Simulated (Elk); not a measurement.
# A metal with nuclear charge 81.26 (Tl–Pb)

The nuclei carry fractional charges, and the cell as many electrons: an alchemical model of alloying.

Elk 11.2.3 (with local patches), all-electron APW+lo, PBE, scalar-relativistic bands, R·Kmax = 7.5, lmax = 8, energies extrapolated to zero smearing, Fermi–Dirac smearing of 0.054 eV, spheres of 2.60 bohr, meshes bcc 13×13×13, fcc 13×13×13, hcp 12×12×7; all structures at 33.18 Å³/atom, hcp at c/a = 1.62. For eight real non-magnetic metals such differences agreed with a second LAPW code within 2 meV/atom on the same meshes, but the meshes themselves leave up to 10 meV/atom. N(EF) comes from the interpolated density of states. The volume was set, not relaxed.

```csv
structure,"E − E(bcc, no spin) (meV/atom)","N(EF), interpolated DOS (states/eV/atom)"
bcc,0.0,?
fcc,-9.1,?
hcp,-3.0,0.59
```

Task: Give the missing entry: row "bcc", column "N(EF), interpolated DOS (states/eV/atom)".

Result: 0.48.

Task: Fill in "N(EF), interpolated DOS (states/eV/atom)" for the row "fcc".

Result: 0.42.

Time and hardware: 3 timed runs behind this needed 11 to 22 s of wall time each, on one thread of Intel Xeon 6975P-C (Granite Rapids). Launch command: `OMP_NUM_THREADS=1 elk`. The hosts were shared with other jobs.
